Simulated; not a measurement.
input.yaml

```yaml
crystal:
  lattice:
    - [1.3451097629, -4.1019894803, 0.0241429412]
    - [1.3451097629, 4.1019894803, 0.0241429412]
    - [-0.0561018348, 0.0, 3.1395908572]
  atoms:
    - { symbol: Ga, position: [0.8677114022, 0.1322885978, 0.25] }
    - { symbol: Ga, position: [0.1322885978, 0.8677114022, 0.75] }
hamiltonian:
  xc: revpbe
  pseudopotentials:
    kind: paw
    paw:
      Ga: "pseudopotentials/Ga.paw"
basis:
  ecutwfc: 420
  fft_grid_basis: typed
kpoints:
  mp_grid: { grid: [13, 13, 11], shift: [0, 0, 0] }
magnetization:
  spin_polarized: false
scf:
  occupations: { method: fermi_dirac, width: 0.1 }
  lower_state_search: "off"
output:
  stress: true
  write_density: true
  write_potential: true
  elf: true
  volumetric_format: npy
```

Output

```
Engine: dft, x86_64-unknown-linux-gnu
Pseudopotentials: kind: paw
Pseudopotential: Ga, paw, valence charge 13, recommended cutoff 420 eV (normal) 
Functional definition: revPBE
  parameter kappa = 1.245
  parameter beta = 0.06672455060314922
  exchange = pbe_x(kappa = kappa, mu = beta*pi^2/3)
  correlation = pbe_c(beta = beta)
Crystal: 2 atoms, lattice volume = 34.657 Å³
Basis set: ecut = 420 eV, 667 PW (Γ)
Bands: 17, of which v1, the nominal top of the filled ones, is band 13 counted from 1 (12 counted from 0)
Symmetry: 4 space group operations
Space group: C2/c (ITA 15), of the structure as read, at distance tolerance 3.3e-5 Å
k-points: 504 of 1859
Non-local potential: Ga, projectors of the file, l = 0: 2, l = 1: 2, l = 2: 3, l = 3: 1
PAW form: soft (Blöchl's): semilocal exchange-correlation on the pseudo side does not see the compensation charge
PAW frozen core: Ga, regenerated for the run's functional, and the local potential with it (the file was generated under x = pbe(κ = 0.804, μ = 0.2195149727645171), c = pbe(β = 0.06672455060314922))
PAW one-centre angular grid: Ga, 590 points (default); XC on 64 Gauss nodes
Initial density: superposition of atomic densities (neutral atoms: chi_scale 0, normalization atom), corrected by the library's trained network
Initial wavefunctions: pseudopotential atomic-orbital guess
Functional: x = revpbe(κ = 1.245, μ = 0.2195149727645171), c = pbe(β = 0.06672455060314922)
SCF iter   1: F=—  HF=-7573.866728 eV  |F-HF|=—  |Δ(HF+E_count)|=         —  Δρ=3.20e-3  dr2=1.54e-3  ethr=1.77e-3  ⟨swp⟩=5.1  Hψ=38701  notcnv=0
SCF iter   2: F=—  HF=-7573.865828 eV  |F-HF|=—  |Δ(HF+E_count)|=   9.00e-4  Δρ=9.47e-4  dr2=4.20e-4  ethr=5.92e-6  ⟨swp⟩=2.0  Hψ=18185  notcnv=0
SCF iter   3: F=—  HF=-7573.865748 eV  |F-HF|=—  |Δ(HF+E_count)|=   8.03e-5  Δρ=7.80e-4  dr2=2.30e-4  ethr=1.61e-6  ⟨swp⟩=2.0  Hψ=13588  notcnv=0
SCF iter   4: F=—  HF=-7573.865751 eV  |F-HF|=—  |Δ(HF+E_count)|=   2.73e-6  Δρ=2.15e-4  dr2=2.36e-5  ethr=8.83e-7  ⟨swp⟩=1.8  Hψ=9237  notcnv=0
SCF iter   5: F=—  HF=-7573.865749 eV  |F-HF|=—  |Δ(HF+E_count)|=   1.92e-6  Δρ=3.80e-5  dr2=7.15e-7  ethr=9.08e-8  ⟨swp⟩=3.0  Hψ=15290  notcnv=0
SCF iter   6: F=-7573.865749 eV  HF=-7573.865749 eV  |F-HF|=6.99e-8  |Δ(HF+E_count)|=   1.25e-7  Δρ=1.45e-5  dr2=5.22e-8  ethr=3.85e-10  ⟨swp⟩=6.0  Hψ=54603  notcnv=0
SCF 1 converged in 6 iterations: F = -7573.865749 eV  dr2 = 5.22e-8
SCF converged after 6 iterations
Free energy (F): -7573.865749 eV
Harris-Foulkes:  -7573.865749 eV  (|F-HF|=6.99e-8)
Internal energy: -7573.840452 eV  (E = F + TS)
E sigma→0 (E₀):  -7573.853100 eV
Entropy (-TS):   -0.025297 eV (-12.649 meV/atom)
Fermi energy:    11.047376 eV
--- Per-component energies (eV) ---
  E_band       = -42.481244
  E_kinetic    = 231.369805
  E_local      = -3486.555171  (includes V_loc(G=0)·N_el)
  E_nonlocal   = 844.925434
  E_hartree    = 1648.203750
  E_xc         = -139.680471
  E_vxc        = -117.338230  (∫ρ·V_xc dr)
  E_paw        = -3979.903673  (= ΣΔE_a)
  E_vpaw       = -811.277529  (= ΣTr[D̂ρ^β])
  E_aug_tail   = -0.000249  (compensation charges beyond the density's cutoff)
  E_ewald      = -2692.021140
  E_core_change = -0.178738  (= ΣΔE_core)
  E_smearing   = -0.025297  (= −TS)
  E_closure    = -0.000000  (closes the sum)
  Σ components = -7573.865749   (vs F -7573.865749, Δ=0.00e0)
--- Stress (GPa, compression-positive) ---
        8.625874       0.000000       0.014495
        0.000000       7.080711       0.000000
        0.014495       0.000000       7.762802
  P = ⅓ Tr σ = 7.8231 GPa (78.231 kbar)
--- Band table (eV; the first three rows and the last of 504) ---
  k-point 0: bands = ["-4.2929", "-4.2410", "-4.2371", "-4.2185", "-3.8905", "-3.8805", "-3.8740", "-3.8411", "-3.8325", "-3.7048", "-0.8116", "8.0806", "8.7745", "13.6250", "17.3731", "21.0921", "21.9200"]
  k-point 1: bands = ["-4.2877", "-4.2462", "-4.2360", "-4.1951", "-3.9043", "-3.8951", "-3.8797", "-3.8227", "-3.8211", "-3.7220", "-0.6825", "8.2328", "8.7806", "12.3919", "18.9306", "20.7707", "21.1602"]
  k-point 2: bands = ["-4.2918", "-4.2347", "-4.2161", "-4.1547", "-3.9304", "-3.9265", "-3.8802", "-3.8014", "-3.7985", "-3.7682", "-0.2933", "8.5012", "8.6840", "10.8448", "18.8012", "18.9375", "21.5694"]
  k-point 503: bands = ["-4.2466", "-4.2205", "-4.1728", "-4.1701", "-3.9183", "-3.9104", "-3.8490", "-3.8460", "-3.8452", "-3.8253", "4.2758", "5.0190", "6.2684", "7.0076", "21.4714", "22.1283", "22.3443"]
```

Cost: the revPBE equation of state behind this (2 atoms in its input) needed 3.3 s (wall time) on 2 threads (processor not recorded). The program was a development build.
